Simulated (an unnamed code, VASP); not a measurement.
# One calculation of Sn, two programs

```
CELL_PARAMETERS angstrom
3.33573 0.00000 0.00000
0.00000 3.33573 0.00000
0.00000 0.00000 3.33573
ATOMIC_POSITIONS crystal
Sn 0.00000 0.00000 0.00000
```

Alike in both runs: task relaxation of cell and atoms; functional r2SCAN; k mesh 6 × 6 × 6; occupations gaussian, width 0.1 eV; no spin polarisation.

```csv
,VASP,unnamed code
version,VASP 6.6.1,unnamed code
potentials or method,"VASP PAW PBE potentials, release 64 (Sn_d)","scalar-relativistic, plane waves, PAW"
plane-wave cutoff (eV),600,500
valence electrons in the cell,14,14
```

|  | VASP | unnamed code | unnamed code less VASP |
| --- | --- | --- | --- |
| gap on the k mesh at the Fermi level, each at its own relaxed structure (eV) | none | none | - |
| relaxed volume (Å³/atom) | 28.45 | 28.54 | +0.093 |
| relaxed cell length with the largest relative difference (Å) | 3.053 | 3.056 | +0.0033 |
| energy change over the relaxation (meV/atom) | -265 | -266 | -1.1 |

A gap of «none» marks a metal or a gap that the smearing closes.

Caveats: the volume moved by over 15 % (VASP); the PAW data sets were made with another functional, which shifts forces and pressure a little (VASP).
